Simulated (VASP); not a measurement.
# Cr (P6_3/mmc) in VASP: a series of runs

One crystal, Cr, is run at these levels: PBEsol; tasks: single point, relaxation of cell and atoms.

All numbers are computed with VASP 6.6.1; they aren't measurements. Logs are shortened: lines on timing, memory, paths and dates and some standing lists are left out, and cuts for length are marked.

### Step 1. Starting point

The structure is hexagonal, space group P6_3/mmc (No. 194). Conventional cell: a = 2.469 Å, b = 2.469 Å, c = 8.694 Å, α = 90.00°, β = 90.00°, γ = 120.00°. Cr (site symmetry -3m) is surrounded by 12 Cr at 2.47 to 2.60 Å. Cr (site symmetry -6m2) is surrounded by 12 Cr at 2.47 to 2.60 Å.

The cell was built by a generator and needn't be a form met in nature.

### Step 2. Single point, PBEsol

Input file INCAR:

```
PREC = Accurate ; ENCUT = 520
EDIFF = 1E-7 ; ISMEAR = 0
SIGMA = 0.1 ; LREAL = F
LASPH = T ; NELM = 100
ALGO = Fast ; ISIF = 2
LWAVE = F ; LCHARG = T
GGA = PS ; LELF = T
LVHAR = T ; NBANDS = 32
```

Input file KPOINTS:

```
Automatic mesh
0
Gamma
  21 21 6
```

Input file POSCAR:

```
Cr
1.0
    2.4685723666      0.0000000000      0.0000000000
   -1.2342861833      2.1378463805      0.0000000000
    0.0000000000      0.0000000000      8.6938065538
Cr
4
Direct
    0.0000000000      0.0000000000      0.0000000000
    0.0000000000      0.0000000000      0.5000000000
    0.3333333333      0.6666666667      0.7500000000
    0.6666666667      0.3333333333      0.2500000000
```

Potentials or basis: VASP PAW PBE potentials, release 64 (Cr_pv).

Command:

```sh
$ cat potpaw_PBE.64/Cr_pv/POTCAR > POTCAR
$ mpirun -np 1 vasp_std > vasp.out
```

OUTCAR:

```text
PREC = Accurate
   ENCUT = 520
   EDIFF = 1E-7
   ISMEAR = 0
   LREAL = F
   LASPH = T
   NELM = 100
   ISIF = 2
   GGA = PS

 ion  position               nearest neighbor table
   1  0.000  0.000  0.000-   3 2.60   4 2.60   3 2.60   4 2.60   4 2.60   3 2.60
   2  0.000  0.000  0.500-   3 2.60   4 2.60   3 2.60   4 2.60   4 2.60   3 2.60
   3  0.333  0.667  0.750-   1 2.60   2 2.60   1 2.60   2 2.60   1 2.60   2 2.60
   4  0.667  0.333  0.250-   1 2.60   2 2.60   1 2.60   2 2.60   1 2.60   2 2.60

  LATTYP: Found a hexagonal cell.
 ALAT       =     2.4685723666
 C/A-ratio  =     3.5217952981

  Lattice vectors:

 A1 = (   2.4685723666,   0.0000000000,   0.0000000000)
 A2 = (  -1.2342861833,   2.1378463805,   0.0000000000)
 A3 = (   0.0000000000,   0.0000000000,   8.6938065538)

Analysis of symmetry for initial positions (statically):
=====================================================================
 Subroutine PRICEL returns:
 Original cell was already a primitive cell.

 Routine SETGRP: Setting up the symmetry group for a
 hexagonal supercell.

 Subroutine GETGRP returns: Found 24 space group operations
 (whereof 12 operations were pure point group operations)
 out of a pool of 24 trial point group operations.

The static configuration has the point symmetry D_3d.
 The point group associated with its full space group is D_6h.

Analysis of symmetry for dynamics (positions and initial velocities):
=====================================================================
 Subroutine PRICEL returns:
 Original cell was already a primitive cell.

 Routine SETGRP: Setting up the symmetry group for a
 hexagonal supercell.

 Subroutine GETGRP returns: Found 24 space group operations
 (whereof 12 operations were pure point group operations)
 out of a pool of 24 trial point group operations.

The dynamic configuration has the point symmetry D_3d.
 The point group associated with its full space group is D_6h.

 Subroutine INISYM returns: Found 24 space group operations
 (whereof 12 operations are pure point group operations),
 and found     1 'primitive' translations

----------------------------------------------------------------------------------------

                                     Primitive cell

  volume of cell :      45.8809

[... 79 lines left out ...]
   ions per type =               4
   NGX,Y,Z   is equivalent  to a cutoff of  12.12, 12.12, 13.39 a.u.
   NGXF,Y,Z  is equivalent  to a cutoff of  24.24, 24.24, 26.77 a.u.
 SYSTEM =  unknown system
   PREC   = accura    normal or accurate (medium, high low for compatibility)
   ISTART =      0    job   : 0-new  1-cont  2-samecut
   ICHARG =      2    charge: 1-file 2-atom 10-const
   ISPIN  =      1    spin polarized calculation?
   LNONCOLLINEAR =      F non collinear calculations
   LSORBIT =      F    spin-orbit coupling
   LASPH  =      T    aspherical Exc in radial PAW
   ENCUT  =  520.0 eV  38.22 Ry    6.18 a.u.   4.59  4.59 16.16*2*pi/ulx,y,z
   NELM   =    100;   NELMIN=  2; NELMDL= -5     # of ELM steps
   EDIFF  = 0.1E-06   stopping-criterion for ELM
   LREAL  =      F    real-space projection
[... 7 lines left out ...]
   TEBEG  =    0.0;   TEEND  =   0.0 temperature during run
   PSTRESS=    0.0 pullay stress
   NELECT =      48.0000    total number of electrons
   NUPDOWN=      -1.0000    fix difference up-down
   EMIN   =  10.00;   EMAX   =-10.00  energy-range for DOS
   EFERMI =   0.00;   METHOD = LEGACY
   ISMEAR =     0;   SIGMA  =   0.10  broadening in eV -4-tet -1-fermi 0-gaus
   EFERMI_NEDOS =   21; number of points for ismear=-14 and -15
   IALGO  =     68    algorithm
   IMIX   =      4    mixing-type and parameters
     AMIX     =   0.40;   BMIX     =  1.00
     AMIX_MAG =   1.60;   BMIX_MAG =  1.00
  volume/ion in A,a.u.               =      11.47        77.40
  Fermi-wavevector in a.u.,A,eV,Ry     =   1.661924  3.140581 37.579170  2.761991
  Thomas-Fermi vector in A             =   2.748903
   LORBIT       =      0    0 simple, 1 ext, 2 COOP (PROOUT), +10 PAW based schemes
   GGA     = PS    functional components
   LHFCALC =     F    Hartree Fock is set to
   AEXX    =    0.0000 exact exchange contribution
   IVDW    =     0    specifies the selected vdW correction
   LEPSILON=     F    determine dielectric tensor
   LRPA    =     F    only Hartree local field effects (RPA)
 non-spin polarized calculation
 RMM-DIIS sequential band-by-band and
 Gauss-broadening in eV      SIGMA  =   0.10
  energy-cutoff  :      520.00
  volume of cell :       45.88
 maximum number of plane-waves:      1258
   NGX =  9   NGY =  9   NGZ = 33

 number of electron      48.0000003 magnetization

 Free energy of the ion-electron system (eV)
  ---------------------------------------------------
  ext. energy  EPLUGINS =         0.00000000
  ---------------------------------------------------
  free energy    TOTEN  =       -39.35467514 eV

  energy without entropy =      -39.32333054  energy(sigma->0) =      -39.33900284

 E-fermi :  10.7337     XC(G=0): -13.8559

 val. band max:       10.7334266590   @ k =   0.3333   0.0952   0.3333
 cond. band min:      10.7367495315   @ k =   0.0952   0.0000   0.5000
 fundamental gap:      0.0033228725
 Fermi energy:        10.7337436924

 k-point     1 :       0.0000    0.0000    0.0000
  band No.  band energies     occupation
      1     -32.4174      2.00000
      2     -32.0320      2.00000
      3     -32.0212      2.00000
      4     -31.6207      2.00000
      5     -31.5030      2.00000
      6     -31.5030      2.00000
[... 829 lines left out ...]
     31      12.3890      0.00000
     32      12.6953      0.00000

 [... further k-points ...]
[... 5 lines left out ...]
  --------------------------------------------------------------------------------------
  -------------------------------------------------------------------------------------
  Total       -0.1599459     -0.1599459     -0.1238374      0.0000000      0.0000000      0.0000000
  in kB       -5.5853633     -5.5853633     -4.3244425      0.0000000      0.0000000      0.0000000
  external PRESSURE =      -5.1650564 kB  Pullay stress =       0.0000000 kB

 VOLUME and BASIS-vectors are now :
 -----------------------------------------------------------------------------
  energy-cutoff  :      520.00
  volume of cell :       45.88
      direct lattice vectors                 reciprocal lattice vectors
     2.468572367  0.000000000  0.000000000     0.405092439  0.233880229  0.000000000
    -1.234286183  2.137846381  0.000000000     0.000000000  0.467760457  0.000000000
     0.000000000  0.000000000  8.693806554     0.000000000  0.000000000  0.115024414

 POSITION                                       TOTAL-FORCE (eV/Angst)
 -----------------------------------------------------------------------------------
      0.00000      0.00000      0.00000        -0.000000      0.000000     -0.000000
      0.00000      0.00000      4.34690        -0.000000      0.000000     -0.000000
     -0.00000      1.42523      6.52035        -0.000000      0.000000     -0.000000
      1.23429      0.71262      2.17345         0.000000     -0.000000      0.000000
 -----------------------------------------------------------------------------------
    total drift:                               -0.000000      0.000000      0.000000

  FREE ENERGIE OF THE ION-ELECTRON SYSTEM (eV)
  ---------------------------------------------------
  free  energy   TOTEN  =       -39.3546751405 eV

  energy  without entropy=      -39.3233305423  energy(sigma->0) =      -39.33900284
```

OSZICAR:

```text
N       E                     dE             d eps       ncg     rms          rms(c)
DAV:   1     0.595857316566E+03    0.59586E+03   -0.26553E+04 12296   0.188E+03
DAV:   2    -0.151721198089E+02   -0.61103E+03   -0.58994E+03 12392   0.564E+02
DAV:   3    -0.454948434253E+02   -0.30323E+02   -0.28534E+02 15776   0.142E+02
DAV:   4    -0.462314831365E+02   -0.73664E+00   -0.72576E+00 13992   0.216E+01
[... 13 lines left out ...]
RMM:  18    -0.393546758201E+02    0.58583E-06   -0.54275E-06 18713   0.107E-02    0.185E-02
RMM:  19    -0.393546758822E+02   -0.62057E-07   -0.16199E-06 16311   0.631E-03    0.777E-03
RMM:  20    -0.393546752714E+02    0.61080E-06   -0.11119E-06 12596   0.787E-03    0.432E-03
RMM:  21    -0.393546751452E+02    0.12616E-06   -0.39956E-07 11398   0.375E-03    0.525E-04
RMM:  22    -0.393546751405E+02    0.47185E-08   -0.93437E-08  7869   0.187E-03
   1 F= -.39354675E+02 E0= -.39339003E+02  d E =-.313446E-01
```

stdout:

```text
POSCAR found type information on POSCAR Cr
 POSCAR found :  1 types and       4 ions
 scaLAPACK will be used
 -----------------------------------------------------------------------------
|                                                                             |
|                                                                             |
|     You enforced a specific xc type in the INCAR file but a different       |
|     I HOPE YOU KNOW WHAT YOU ARE DOING!                                     |
|                                                                             |
 -----------------------------------------------------------------------------

 LDA part: xc-table for (Slater+PW92), standard interpolation
 POSCAR, INCAR and KPOINTS ok, starting setup
 FFT: planning ... GRIDC
 FFT: planning ... GRID_SOFT
 FFT: planning ... GRID
 WAVECAR not read
 entering main loop
```

Run time: 3.1 min. Hardware: 1 thread of Intel Xeon 6975P-C (Granite Rapids), shared host; peak memory 0.3 GiB.

Results:

```yaml
Free_energy: -39.3547 eV
Pressure: -0.5 GPa
Band_gap_on_the_k_mesh: none (metal or under the smearing width)
```

Levels at points of the mesh, in eV from the Fermi level:
| k point | band 20 | band 21 | band 22 | band 23 | band 24 | band 25 | band 26 | band 27 | band 28 | band 29 |
| --- | --- | --- | --- | --- | --- | --- | --- | --- | --- | --- |
| (0.00, 0.00, 0.00) | -0.48 | -0.48 | -0.38 | -0.38 | -0.21 | -0.21 | -0.09 | -0.09 | -0.03 | 1.18 |
| (0.00, 0.00, 0.50) | -0.98 | -0.40 | -0.40 | -0.40 | -0.40 | -0.19 | -0.19 | -0.19 | -0.19 | 1.37 |

Caveat: the PAW data sets were made with another functional, which shifts forces and pressure a little; the run has no spin polarisation. Spin polarisation is off, so any magnetic state and its effect on volume and gap are missing.

(Part 1 of 3 ends here.)
